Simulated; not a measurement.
CuO:

```
CELL_PARAMETERS angstrom
2.83633 0.00000 0.00000
-1.41816 2.45633 0.00000
0.00000 0.00000 2.76811
ATOMIC_POSITIONS crystal
Cu 0.00000 0.00000 0.00000
O 0.66667 0.33333 0.50000
```

Measurements of this composition are mostly on another form, of space group No. 15.

Base run:

```yaml
Program: an electronic-structure code
Functional: r2SCAN
Potentials_or_basis: built-in PAW
Cutoff: "500 eV (not typed: the program's choice for these potentials)"
k_mesh: 11 × 11 × 10
Occupations: fermi-dirac, width 0.05 eV
Spin: no spin polarisation
```

Its results: band gap on the k mesh none (metal or under the smearing width); pressure -7.8 GPa.

After a change of settings the same cell gave: band gap on the k mesh none (metal or under the smearing width); pressure -4.3 GPa. Which change was it?
A. hubbard terms from none to Cu d U = 5.3 eV; hubbard projectors from none to ortho-atomic (the default)
B. functional from r2SCAN to LDA; cutoff from 500 eV (not typed: the program's choice for these potentials) to 420 eV (not typed: the program's choice for these potentials); hubbard terms from none to Cu d U = 4.5 eV; hubbard projectors from none to ortho-atomic (the default)
C. functional from r2SCAN to PBEsol; cutoff from 500 eV (not typed: the program's choice for these potentials) to 420 eV (not typed: the program's choice for these potentials)
D. functional from r2SCAN to PBEsol; cutoff from 500 eV (not typed: the program's choice for these potentials) to 420 eV (not typed: the program's choice for these potentials); hubbard terms from none to Cu d U = 5.3 eV; hubbard projectors from none to ortho-atomic (the default)

A.

Caveats: an odd number of electrons without spin polarisation forces a metal; a magnetic or distorted state may lie lower; the run has no spin polarisation; the PAW data sets come from PBE, with cores solved anew for the run's functional, which leaves a small shift of forces and pressure; semilocal functionals often make such compounds metallic where correlation or magnetic order opens a gap, which also shifts bond lengths (some runs); U without spin polarisation on a metal has little footing (some runs).

Runs at the PBE level aren't shown here.

Timing: 7 timed runs behind this (inputs of 2 atoms) needed 3.2 to 9.1 s of wall time each (median 4.5 s), on 2 threads of Arm Neoverse V1 or Arm Neoverse V2. Of these: PBEsol band structure, 3.6 s; LDA+U band structure, 3.9 s; PBEsol+U band structure, 4.5 s; r2SCAN band structure, 8 s; r2SCAN+U band structure, 9.1 s. Launch command: `dft run input.yaml --threads 2 --pin off --max-ram 5632MiB --backend cpu --events-out ev --progress --plain --runs-dir out`. The times give a sense of scale, and aren't a controlled comparison. The hosts were shared with other jobs. The program was a development build.
